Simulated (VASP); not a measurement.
Mg2ZnO3:

```xyz
12
Lattice="2.7340 -4.6048 0.0354 2.5819 4.5169 -0.0314 -1.7717 -0.0069 4.8185" Properties=species:S:1:pos:R:3 pbc="T T T"
Mg   -0.7324    0.0236    2.6006
Mg    1.9572    1.4344    2.3858
Mg    1.6803   -1.4431    2.2577
Mg    0.9791   -0.1344    4.7362
Zn    0.9777    3.0975    4.6707
Zn    0.7873   -2.8717    4.6593
O     3.4891   -1.6599    1.3491
O     0.2092   -1.6187    3.6041
O     3.3970    1.5051    1.2495
O    -0.0189    1.4072    3.6062
O     0.9058   -0.0592    1.2401
O     2.6042   -0.0527    3.5568
```

The cell was built by a generator and needn't be a form met in nature.

```yaml
Program: VASP 6.6.1
Task: relaxation of cell and atoms
Functional: PBE
Potentials_or_basis: VASP PAW PBE potentials, release 64 (Mg, Zn, O)
Cutoff: 520 eV
k_mesh: 4 × 4 × 4
Occupations: gaussian, width 0.05 eV
Spin: no spin polarisation
```

At the start: pressure 10.5 GPa; volume 9.73 Å³/atom.

Q: How do energy, volume and symmetry change on relaxing?

A: Over 15 steps the energy falls by 223.7 meV/atom and the volume is 9.78 Å³/atom (+0.4 %); space group C2/m (No. 12, to 0.05 Å).

Step by step:
| step | energy change (eV) | largest force (eV/Å) | pressure (GPa) | volume (Å³) |
| --- | --- | --- | --- | --- |
| 1 | 0.0000 | 6.2915 | 10.46 | 116.82 |
| 2 | -1.9706 | 0.8886 | -9.65 | 127.85 |
| 3 | -2.0308 | 0.8992 | -6.93 | 125.16 |
| 4 | -2.0347 | 0.8782 | -7.53 | 125.68 |
| 5 | -2.4499 | 0.7285 | 0.05 | 118.40 |
| 6 | -2.4711 | 0.6937 | 2.51 | 116.46 |
| 7 | -2.6108 | 0.4869 | 1.16 | 116.95 |
| 8 | -2.6423 | 0.4501 | 0.41 | 117.31 |
| 9 | -2.6722 | 0.1572 | -0.49 | 117.86 |
| 10 | -2.6749 | 0.1657 | -0.99 | 118.09 |
| 11 | -2.6818 | 0.0953 | 0.64 | 116.99 |
| 12 | -2.6820 | 0.1030 | 0.37 | 117.15 |
| 13 | -2.6844 | 0.0571 | 0.03 | 117.41 |
| 14 | -2.6845 | 0.0594 | -0.20 | 117.46 |
| 15 | -2.6849 | 0.0246 | 0.24 | 117.30 |

Final structure:
```
CELL_PARAMETERS angstrom
2.62132 -4.53680 0.00362
2.62163 4.53579 -0.00456
-1.75315 -0.00058 4.93231
ATOMIC_POSITIONS crystal
Mg 0.00172 0.00473 0.49604
Mg 0.33319 0.67277 0.49569
Mg 0.67022 0.33662 0.49598
Mg 0.50173 0.50479 0.99562
Zn 0.16825 0.83864 0.99568
Zn 0.83547 0.17104 0.99599
O 0.91529 0.58941 0.25208
O 0.41594 0.09101 0.73924
O 0.58655 0.91775 0.25256
O 0.08783 0.41985 0.73905
O 0.25817 0.26077 0.25038
O 0.74480 0.74824 0.74117
```

Cost: the PBE cell relaxation behind this (12 atoms in its input) needed 8.9 min of wall time on 2 MPI ranks of Intel Xeon Platinum 8259CL (Skylake/Cascade Lake). Command: `mpirun -np 2 vasp_std > vasp.out`. The host was shared with other jobs.
